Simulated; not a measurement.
Equation of state of lead, simple cubic

Computed with DFT, RPBE, plane waves (420 eV) with PAW, scalar-relativistic. (PAW data from PBE, frozen cores regenerated.)

The cell is scaled uniformly from the relaxed one, with fractional coordinates and shape fixed. Energies are extrapolated to zero smearing, pressures are those at the given smearing. Magnetic state: spin not included.

```tsv
V (Å³/atom)	E − E₀ (meV/atom)	P (GPa)
31.530	65.3	5.53
32.964	26.9	3.28
34.397	6.4	1.51
35.830	0.0	0.11
37.263	4.8	-1.00
38.696	18.3	-1.87
40.130	38.9	-2.56
```

(1) Fit a third-order Birch-Murnaghan equation.

Answers

(1) V₀ = 35.88 Å³/atom, B₀ = 31 GPa, B₀′ = 4.9.

Time and hardware: 7 timed runs behind this (RPBE equation of state) took 0.79 to 1.1 s of wall time each (median 0.81 s), on 2 threads of Arm Neoverse V1. The hosts were shared, and the program was a development build.
